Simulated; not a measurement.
Equation of state of platinum, dhcp

The calculation used DFT, PBE, plane waves (420 eV) with PAW, scalar-relativistic.

The cell is scaled uniformly from the relaxed one, with fractional coordinates and shape fixed. Energies are extrapolated to zero smearing, pressures are those at the given smearing. Magnetic state: spin not included.

```csv
V (Å³/atom),E − E₀ (meV/atom),P (GPa)
13.827,221.2,44.04
14.456,88.1,25.48
15.084,19.2,11.10
15.713,0.0,-0.02
16.341,19.2,-8.60
16.970,67.9,-15.18
17.598,139.2,-20.19
```

(1) Fit a third-order Birch-Murnaghan equation.

Results:

(1) V₀ = 15.69 Å³/atom, B₀ = 245 GPa, B₀′ = 5.5.

Run times: 7 timed runs behind this (PBE equation of state) needed 7.1 to 18 s of wall time each (median 11 s), on one thread of Intel Xeon Platinum 8259CL (Skylake/Cascade Lake). Shared hosts; development build.
